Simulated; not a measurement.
**Relaxing an invented SiGe6 structure**

Computed with DFT PBE, scalar-relativistic, plane waves, PAW. Cutoff 420 eV, Gaussian smearing, Γ-centred meshes. Cell and atoms relax first on a coarse mesh, the cell is then made exact in the group found at 0.06 to 0.08 Å, and last on a converged mesh; the steps can't lower the symmetry of their start. No spin polarisation.

The guess for SiGe6 was proposed by analogy with related compounds (R-3, No. 148). Its size is a guess.

```
CELL_PARAMETERS angstrom
5.25500 3.03398 3.24333
-5.25500 3.03398 3.24333
0.00000 -6.06795 3.24333
ATOMIC_POSITIONS crystal
Si 0.12500 0.12500 0.12500
Si 0.87500 0.87500 0.87500
Ge 0.58929 0.73214 0.30357
Ge 0.83929 0.98214 0.55357
Ge 0.41071 0.26786 0.69643
Ge 0.16071 0.01786 0.44643
Ge 0.69643 0.41071 0.26786
Ge 0.44643 0.16071 0.01786
Ge 0.30357 0.58929 0.73214
Ge 0.55357 0.83929 0.98214
Ge 0.73214 0.30357 0.58929
Ge 0.98214 0.55357 0.83929
Ge 0.26786 0.69643 0.41071
Ge 0.01786 0.44643 0.16071
```

Energies over the elements count from the elements' standard structures at the same level, with no fitted energy shifts.

**Question.** Which structure results?

**Answer.** The symmetry stays R-3 (No. 148). The volume per atom grows by 5.2 %, from 22.2 to 23.3 Å³. The shortest distance goes from 2.43 Å (Si–Ge, Ge–Ge and Si–Si) to 2.38 Å (Si–Si). Conventional cell: a = 10.691 Å, c = 9.888 Å. Around Si lie 1 Si at 2.38 Å and 3 Ge at 2.44 Å; Ge on its first site has 4 Ge at 2.48–2.49 Å; Ge on its second site has 1 Si at 2.44 Å and 3 Ge at 2.49 Å.

```yaml
crystal:
  lattice:
    - [5.34535, 3.08614, 3.29609]
    - [-5.34535, 3.08614, 3.29609]
    - [0.00000, -6.17228, 3.29609]
  atoms:
    - { symbol: Si, position: [0.12026, 0.12026, 0.12026] }
    - { symbol: Si, position: [0.87974, 0.87974, 0.87974] }
    - { symbol: Ge, position: [0.59216, 0.73300, 0.30535] }
    - { symbol: Ge, position: [0.84216, 0.98241, 0.56136] }
    - { symbol: Ge, position: [0.40784, 0.26700, 0.69465] }
    - { symbol: Ge, position: [0.15784, 0.01759, 0.43864] }
    - { symbol: Ge, position: [0.69465, 0.40784, 0.26700] }
    - { symbol: Ge, position: [0.43864, 0.15784, 0.01759] }
    - { symbol: Ge, position: [0.30535, 0.59216, 0.73300] }
    - { symbol: Ge, position: [0.56136, 0.84216, 0.98241] }
    - { symbol: Ge, position: [0.73300, 0.30535, 0.59216] }
    - { symbol: Ge, position: [0.98241, 0.56136, 0.84216] }
    - { symbol: Ge, position: [0.26700, 0.69465, 0.40784] }
    - { symbol: Ge, position: [0.01759, 0.43864, 0.15784] }
```

**Question.** How does it come out in energy, and is it a metal?

**Answer.** The formation energy is +0.005 eV/atom and the gap on the 6×6×6 mesh of the 14-atom cell is 0.06 eV.

The formation energy is too near zero to say whether this cell lies below the elements.

The last run used Gaussian smearing of 0.01 eV. Small gaps are read on the mesh alone, and bands can cross between its points. A later test with randomly moved atoms came back to the same energy, though modes that don't fit the test's cell weren't probed.

Of two of the runs behind this (PBE cell relaxation; inputs of 14 atoms), the shorter took 51 s of wall time and the longer 6.9 min, on one thread of Arm Neoverse V2. Launch command: `dft run input.yaml --threads 1 --pin off --max-ram 2560MiB --backend cpu --events-out ev --progress --plain --runs-dir out`. The hosts were shared, and the program was a development build.
